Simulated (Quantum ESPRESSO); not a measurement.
# AlN(10-10), stepped through the number of layers, part 9 of 10

What law, if any, do the results for AlN(10-10) follow against the number of layers?

Quantum ESPRESSO 7.5; plane-wave DFT, PBE, GBRV ultrasoft pseudopotentials.

So far. Step 13 (Relaxing the ions, 3 layers): The relaxation lowers the energy by 90 meV an atom. Step 17 (Relaxation with pw.x, 6 layers): The relaxation lowers the energy by 44 meV an atom.

**21. Relaxation with pw.x, 7 layers**

System of this step: AlN(10-10), 7 layers. The cell holds 28 atoms: 14 Al and 14 N. Its edges and angles: a = 3.132 Å, b = 5.023 Å, c = 33.186 Å, α = 90.0°, β = 90.0°, γ = 90.0°. It derives from AlN. Vacuum lies along c.

m5.relax.in

```
&control
  prefix = 'm5.relax'
  outdir = './out'
  pseudo_dir = './pseudo'
  nstep = 90
  forc_conv_thr = 6e-05
  calculation = 'relax'
  etot_conv_thr = 1e-07
/
&system
  ibrav = 0
  nat = 28
  ntyp = 2
  ecutwfc = 40
  ecutrho = 200
  occupations = 'fixed'
/
&electrons
  conv_thr = 1e-10
  mixing_beta = 0.4
  electron_maxstep = 120
/
&ions
/
ATOMIC_SPECIES
  Al  26.9815  al_pbe_v1.uspp.F.UPF
  N   14.0070  n_pbe_v1.2.uspp.F.UPF
CELL_PARAMETERS angstrom
  3.13182983500000 0.00000000000000 0.00000000000000
  0.00000000000000 5.02319053700000 0.00000000000000
  0.00000000000000 0.00000000000000 33.18638444421616
ATOMIC_POSITIONS crystal
  Al  0.500000000000 0.500000000000 0.241199895281
  N   0.500000000000 0.882000000000 0.241199895281
  Al  0.000000000000 0.000000000000 0.268442011557
  N   0.000000000000 0.382000000000 0.268442011557
  Al  0.000000000000 0.500000000000 0.322926244141
  N   0.000000000000 0.882000000000 0.322926244141
  Al  0.500000000000 0.000000000000 0.350168360417
  N   0.500000000000 0.382000000000 0.350168360417
  Al  0.500000000000 0.500000000000 0.404652593002
  N   0.500000000000 0.882000000000 0.404652593002
  Al  0.000000000000 0.000000000000 0.431894709278
  N   0.000000000000 0.382000000000 0.431894709278
  Al  0.000000000000 0.500000000000 0.486378941862
  N   0.000000000000 0.882000000000 0.486378941862
  Al  0.500000000000 0.000000000000 0.513621058138
  N   0.500000000000 0.382000000000 0.513621058138
  Al  0.500000000000 0.500000000000 0.568105290722
  N   0.500000000000 0.882000000000 0.568105290722
  Al  0.000000000000 0.000000000000 0.595347406998
  N   0.000000000000 0.382000000000 0.595347406998
  Al  0.000000000000 0.500000000000 0.649831639583
  N   0.000000000000 0.882000000000 0.649831639583
  Al  0.500000000000 0.000000000000 0.677073755859
  N   0.500000000000 0.382000000000 0.677073755859
  Al  0.500000000000 0.500000000000 0.731557988443
  N   0.500000000000 0.882000000000 0.731557988443
  Al  0.000000000000 0.000000000000 0.758800104719
  N   0.000000000000 0.382000000000 0.758800104719
K_POINTS automatic
  6 4 1 0 0 0
```

Started as:

```bash
$ OMP_NUM_THREADS=1 mpirun -n 4 pw.x -nk 2 -in m5.relax.in > m5.relax.out
```

Log:

```text
[banner, memory and clock lines left out]
Program PWSCF v.7.5 starts
[...]
Message from routine setup:
[...]
number of electrons       =       112.00
     number of Kohn-Sham states=           56
     kinetic-energy cutoff     =      40.0000  Ry
     charge density cutoff     =     200.0000  Ry
[...]
number of k points=    12
[...]
Dense  grid:   168419 G-vectors     FFT dimensions: (  30,  48, 288)
[...]
negative rho (up, down):  3.204E-04 0.000E+00
     Starting wfcs are  112 randomized atomic wfcs
[...]
negative rho (up, down):  3.580E-04 0.000E+00
[...]
estimated scf accuracy    <       9.44578711 Ry
[...]
negative rho (up, down):  5.667E-04 0.000E+00
[...]
estimated scf accuracy    <       0.32706254 Ry
[...]
negative rho (up, down):  6.910E-04 0.000E+00
[...]
estimated scf accuracy    <       0.14762357 Ry
[...]
negative rho (up, down):  7.850E-04 0.000E+00
[...]
estimated scf accuracy    <       0.14847089 Ry
[...]
negative rho (up, down):  8.900E-04 0.000E+00
[...]
estimated scf accuracy    <       0.06024539 Ry
[...]
negative rho (up, down):  9.057E-04 0.000E+00
[...]
estimated scf accuracy    <       0.00670968 Ry
[...]
negative rho (up, down):  9.274E-04 0.000E+00
[...]
estimated scf accuracy    <       0.00255078 Ry
[...]
negative rho (up, down):  9.374E-04 0.000E+00
[...]
estimated scf accuracy    <       0.00006511 Ry
[...]
negative rho (up, down):  9.453E-04 0.000E+00
[...]
estimated scf accuracy    <       0.00001309 Ry
[...]
negative rho (up, down):  9.509E-04 0.000E+00
[...]
estimated scf accuracy    <       0.00000435 Ry
[...]
negative rho (up, down):  9.533E-04 0.000E+00
[...]
estimated scf accuracy    <       0.00000279 Ry
[...]
negative rho (up, down):  9.546E-04 0.000E+00
[...]
estimated scf accuracy    <       0.00000069 Ry
[...]
negative rho (up, down):  9.555E-04 0.000E+00
[...]
estimated scf accuracy    <       0.00000007 Ry
[...]
negative rho (up, down):  9.559E-04 0.000E+00
[...]
estimated scf accuracy    <          2.4E-09 Ry
[...]
negative rho (up, down):  9.562E-04 0.000E+00
[...]
estimated scf accuracy    <          4.0E-10 Ry
[...]
negative rho (up, down):  9.564E-04 0.000E+00
[...]
estimated scf accuracy    <          2.3E-10 Ry
[...]
negative rho (up, down):  9.566E-04 0.000E+00
[...]
highest occupied level (ev):     2.2097
!    total energy              =    -378.32744250 Ry
     estimated scf accuracy    <          2.3E-11 Ry
[...]
one-electron contribution =   -5442.96011550 Ry
     hartree contribution      =    2770.86414607 Ry
     xc contribution           =    -137.70924242 Ry
     ewald contribution        =    2431.47776936 Ry
     convergence has been achieved in  17 iterations
     negative rho (up, down):  9.566E-04 0.000E+00
[...]
Total force =     0.206426     Total SCF correction =     0.000008
[...]
negative rho (up, down):  1.041E-03 0.000E+00
[...]
negative rho (up, down):  9.987E-04 0.000E+00
[...]
estimated scf accuracy    <       0.00770104 Ry
[...]
negative rho (up, down):  9.808E-04 0.000E+00
[...]
estimated scf accuracy    <       0.00218934 Ry
[...]
negative rho (up, down):  9.709E-04 0.000E+00
[...]
estimated scf accuracy    <       0.00017628 Ry
[...]
negative rho (up, down):  9.688E-04 0.000E+00
[...]
estimated scf accuracy    <       0.00006178 Ry
[...]
negative rho (up, down):  9.663E-04 0.000E+00
[...]
estimated scf accuracy    <       0.00001276 Ry
[...]
negative rho (up, down):  9.654E-04 0.000E+00
[...]
estimated scf accuracy    <       0.00000692 Ry
[...]
negative rho (up, down):  9.655E-04 0.000E+00
[...]
estimated scf accuracy    <       0.00000164 Ry
[...]
negative rho (up, down):  9.656E-04 0.000E+00
[...]
estimated scf accuracy    <       0.00000029 Ry
[...]
negative rho (up, down):  9.657E-04 0.000E+00
[...]
estimated scf accuracy    <       0.00000006 Ry
[...]
negative rho (up, down):  9.658E-04 0.000E+00
[...]
estimated scf accuracy    <       0.00000002 Ry
[...]
negative rho (up, down):  9.658E-04 0.000E+00
[...]
estimated scf accuracy    <          2.5E-09 Ry
[...]
negative rho (up, down):  9.659E-04 0.000E+00
[...]
estimated scf accuracy    <          2.0E-10 Ry
[...]
negative rho (up, down):  9.659E-04 0.000E+00
[...]
highest occupied level (ev):     2.0956
!    total energy              =    -378.36368154 Ry
     estimated scf accuracy    <          6.5E-12 Ry
[...]
one-electron contribution =   -5442.92476598 Ry
     hartree contribution      =    2770.96509079 Ry
     xc contribution           =    -137.79177775 Ry
     ewald contribution        =    2431.38777139 Ry
     convergence has been achieved in  13 iterations
     negative rho (up, down):  9.659E-04 0.000E+00
[...]
Total force =     0.145512     Total SCF correction =     0.000004
[...]
negative rho (up, down):  1.193E-03 0.000E+00
[...]
negative rho (up, down):  1.068E-03 0.000E+00
[...]
estimated scf accuracy    <       0.00634269 Ry
[...]
negative rho (up, down):  1.017E-03 0.000E+00
[...]
estimated scf accuracy    <       0.00165531 Ry
[...]
negative rho (up, down):  9.745E-04 0.000E+00
[...]
estimated scf accuracy    <       0.00016708 Ry
[...]
negative rho (up, down):  9.642E-04 0.000E+00
[...]
estimated scf accuracy    <       0.00005129 Ry
[...]
negative rho (up, down):  9.578E-04 0.000E+00
[...]
estimated scf accuracy    <       0.00000944 Ry
[...]
negative rho (up, down):  9.563E-04 0.000E+00
[...]
estimated scf accuracy    <       0.00000554 Ry
[...]
negative rho (up, down):  9.562E-04 0.000E+00
[...]
estimated scf accuracy    <       0.00000121 Ry
[...]
negative rho (up, down):  9.562E-04 0.000E+00
[...]
estimated scf accuracy    <       0.00000016 Ry
[...]
negative rho (up, down):  9.562E-04 0.000E+00
[...]
estimated scf accuracy    <       0.00000012 Ry
[...]
negative rho (up, down):  9.562E-04 0.000E+00
[...]
estimated scf accuracy    <       0.00000001 Ry
[...]
negative rho (up, down):  9.562E-04 0.000E+00
[...]
estimated scf accuracy    <          7.6E-10 Ry
[...]
negative rho (up, down):  9.562E-04 0.000E+00
[...]
highest occupied level (ev):     1.9636
!    total energy              =    -378.38695516 Ry
     estimated scf accuracy    <          3.6E-11 Ry
[...]
one-electron contribution =   -5442.28053039 Ry
     hartree contribution      =    2770.59784158 Ry
     xc contribution           =    -137.88202133 Ry
     ewald contribution        =    2431.17775499 Ry
     convergence has been achieved in  12 iterations
     negative rho (up, down):  9.562E-04 0.000E+00
[...]
Total force =     0.083720     Total SCF correction =     0.000005
[...]
negative rho (up, down):  1.382E-03 0.000E+00
[...]
negative rho (up, down):  1.117E-03 0.000E+00
[...]
estimated scf accuracy    <       0.00701383 Ry
[...]
negative rho (up, down):  1.035E-03 0.000E+00
[...]
estimated scf accuracy    <       0.00186352 Ry
[...]
negative rho (up, down):  9.835E-04 0.000E+00
[...]
estimated scf accuracy    <       0.00024644 Ry
[...]
negative rho (up, down):  9.735E-04 0.000E+00
[...]
estimated scf accuracy    <       0.00005904 Ry
[...]
negative rho (up, down):  9.694E-04 0.000E+00
[...]
estimated scf accuracy    <       0.00001129 Ry
[...]
negative rho (up, down):  9.680E-04 0.000E+00
[...]
estimated scf accuracy    <       0.00000453 Ry
[...]
negative rho (up, down):  9.681E-04 0.000E+00
[...]
estimated scf accuracy    <       0.00000021 Ry
[...]
negative rho (up, down):  9.683E-04 0.000E+00
[...]
estimated scf accuracy    <       0.00000016 Ry
[...]
negative rho (up, down):  9.684E-04 0.000E+00
[...]
estimated scf accuracy    <       0.00000003 Ry
[...]
negative rho (up, down):  9.685E-04 0.000E+00
[...]
estimated scf accuracy    <          4.1E-09 Ry
[...]
negative rho (up, down):  9.685E-04 0.000E+00
[...]
estimated scf accuracy    <          3.5E-10 Ry
[...]
negative rho (up, down):  9.686E-04 0.000E+00
[...]
highest occupied level (ev):     1.7681
!    total energy              =    -378.39854126 Ry
     estimated scf accuracy    <          4.1E-11 Ry
[...]
one-electron contribution =   -5441.22907052 Ry
     hartree contribution      =    2769.81405962 Ry
     xc contribution           =    -137.99261975 Ry
     ewald contribution        =    2431.00908939 Ry
     convergence has been achieved in  12 iterations
     negative rho (up, down):  9.686E-04 0.000E+00
[...]
Total force =     0.059827     Total SCF correction =     0.000016
[...]
negative rho (up, down):  1.022E-03 0.000E+00
[...]
negative rho (up, down):  9.974E-04 0.000E+00
[...]
estimated scf accuracy    <       0.00048656 Ry
[...]
negative rho (up, down):  9.909E-04 0.000E+00
[...]
estimated scf accuracy    <       0.00005913 Ry
[...]
negative rho (up, down):  9.886E-04 0.000E+00
[...]
estimated scf accuracy    <       0.00001175 Ry
[...]
negative rho (up, down):  9.869E-04 0.000E+00
[...]
estimated scf accuracy    <       0.00000258 Ry
[...]
negative rho (up, down):  9.864E-04 0.000E+00
[...]
estimated scf accuracy    <       0.00000038 Ry
[...]
negative rho (up, down):  9.864E-04 0.000E+00
[...]
estimated scf accuracy    <       0.00000006 Ry
[...]
negative rho (up, down):  9.866E-04 0.000E+00
[...]
estimated scf accuracy    <          8.6E-09 Ry
[...]
negative rho (up, down):  9.867E-04 0.000E+00
[...]
estimated scf accuracy    <          1.9E-09 Ry
[...]
negative rho (up, down):  9.868E-04 0.000E+00
[...]
estimated scf accuracy    <          1.8E-10 Ry
[...]
negative rho (up, down):  9.869E-04 0.000E+00
[...]
highest occupied level (ev):     1.7652
!    total energy              =    -378.40095742 Ry
     estimated scf accuracy    <          5.9E-11 Ry
[...]
one-electron contribution =   -5441.26840054 Ry
     hartree contribution      =    2769.68771478 Ry
     xc contribution           =    -137.99959951 Ry
     ewald contribution        =    2431.17932785 Ry
     convergence has been achieved in  10 iterations
     negative rho (up, down):  9.869E-04 0.000E+00
[...]
Total force =     0.031823     Total SCF correction =     0.000013
[...]
negative rho (up, down):  1.100E-03 0.000E+00
[...]
negative rho (up, down):  1.039E-03 0.000E+00
[...]
estimated scf accuracy    <       0.00052903 Ry
[...]
negative rho (up, down):  1.016E-03 0.000E+00
[...]
estimated scf accuracy    <       0.00006951 Ry
[...]
negative rho (up, down):  1.009E-03 0.000E+00
[...]
estimated scf accuracy    <       0.00001325 Ry
[...]
negative rho (up, down):  1.007E-03 0.000E+00
[...]
estimated scf accuracy    <       0.00000281 Ry
[...]
negative rho (up, down):  1.007E-03 0.000E+00
[...]
estimated scf accuracy    <       0.00000052 Ry
[...]
negative rho (up, down):  1.007E-03 0.000E+00
[...]
estimated scf accuracy    <       0.00000008 Ry
[...]
negative rho (up, down):  1.007E-03 0.000E+00
[...]
estimated scf accuracy    <       0.00000001 Ry
[...]
negative rho (up, down):  1.008E-03 0.000E+00
[...]
estimated scf accuracy    <          1.5E-09 Ry
[...]
negative rho (up, down):  1.008E-03 0.000E+00
[...]
estimated scf accuracy    <          4.8E-10 Ry
[...]
negative rho (up, down):  1.008E-03 0.000E+00
[...]
highest occupied level (ev):     1.7195
!    total energy              =    -378.40429250 Ry
     estimated scf accuracy    <          5.3E-13 Ry
[...]
one-electron contribution =   -5500.27938206 Ry
     hartree contribution      =    2798.87868787 Ry
     xc contribution           =    -138.08515366 Ry
     ewald contribution        =    2461.08155536 Ry
     convergence has been achieved in   9 iterations
     negative rho (up, down):  1.041E-03 0.000E+00
[...]
Total force =     0.000654     Total SCF correction =     0.000002
[...]
negative rho (up, down):  1.041E-03 0.000E+00
[...]
negative rho (up, down):  1.041E-03 0.000E+00
[...]
estimated scf accuracy    <       0.00000050 Ry
[...]
negative rho (up, down):  1.040E-03 0.000E+00
[...]
estimated scf accuracy    <       0.00000007 Ry
[...]
negative rho (up, down):  1.040E-03 0.000E+00
[...]
estimated scf accuracy    <       0.00000001 Ry
[...]
negative rho (up, down):  1.040E-03 0.000E+00
[...]
estimated scf accuracy    <          1.8E-09 Ry
[...]
negative rho (up, down):  1.040E-03 0.000E+00
[...]
estimated scf accuracy    <          3.3E-10 Ry
[...]
negative rho (up, down):  1.040E-03 0.000E+00
[...]
estimated scf accuracy    <          2.8E-11 Ry
[...]
negative rho (up, down):  1.040E-03 0.000E+00
[...]
highest occupied level (ev):     1.7200
!    total energy              =    -378.40429303 Ry
     estimated scf accuracy    <          2.8E-12 Ry
[...]
one-electron contribution =   -5500.61243417 Ry
     hartree contribution      =    2799.04566314 Ry
     xc contribution           =    -138.08566741 Ry
     ewald contribution        =    2461.24814541 Ry
     convergence has been achieved in   7 iterations
     negative rho (up, down):  1.040E-03 0.000E+00
[...]
```

Wall time 40 min (4 MPI ranks of Arm Neoverse V1, shared host); peak memory 0.81 GiB.

Step by step (22 of 33):

```
step  energy less that of the first step (eV)  largest force (eV/Å)
   1                                   0.0000                2.6905
   3                                  -0.8097                1.3049
   4                                  -0.9673                0.8203
   6                                  -1.0196                0.3135
   7                                  -1.0288                0.2504
   9                                  -1.0392                0.1039
  10                                  -1.0407                0.0576
  12                                  -1.0422                0.0417
  13                                  -1.0426                0.0288
  15                                  -1.0435                0.0364
  16                                  -1.0439                0.0337
  18                                  -1.0445                0.0237
  19                                  -1.0448                0.0268
  21                                  -1.0453                0.0183
  22                                  -1.0454                0.0175
  24                                  -1.0455                0.0121
  25                                  -1.0456                0.0071
  27                                  -1.0456                0.0051
  28                                  -1.0456                0.0040
  30                                  -1.0456                0.0018
  31                                  -1.0456                0.0025
  33                                  -1.0456                0.0016
```

The atoms that moved most (Å):

| atom | dx | dy | dz | length |
| --- | --- | --- | --- | --- |
| Al27 | 0.000 | 0.131 | -0.262 | 0.293 |
| Al1 | 0.000 | 0.131 | 0.262 | 0.293 |
| Al3 | 0.000 | -0.032 | -0.085 | 0.091 |
| Al25 | 0.000 | -0.032 | 0.085 | 0.091 |
| N28 | 0.000 | -0.026 | -0.045 | 0.052 |
| N2 | 0.000 | -0.026 | 0.045 | 0.052 |
| Al5 | 0.000 | 0.012 | 0.039 | 0.041 |
| Al23 | 0.000 | 0.012 | -0.039 | 0.041 |

The relaxation lowers the energy by 37 meV an atom.

Read from the output:

* free energy: -5148.4527 eV
* valence top, on the run's zero: 1.720 eV

[end of part 9 of 10]

[Logs are printed without paths, hosts, clocks, repeated set-up lines and the standing remarks that a program may print on its own settings, such as how far it seeks lower states.]

[Hosts, paths, dates, database ids (printed as entryN), source tags and the programs' standing remarks are cut or masked in the printed files.]

[Maps of the electrostatic potential energy from the unnamed code leave out the sawtooth potential of an applied field or a dipole correction, so their vacuum need not be flat; planar profiles and work functions include it.]
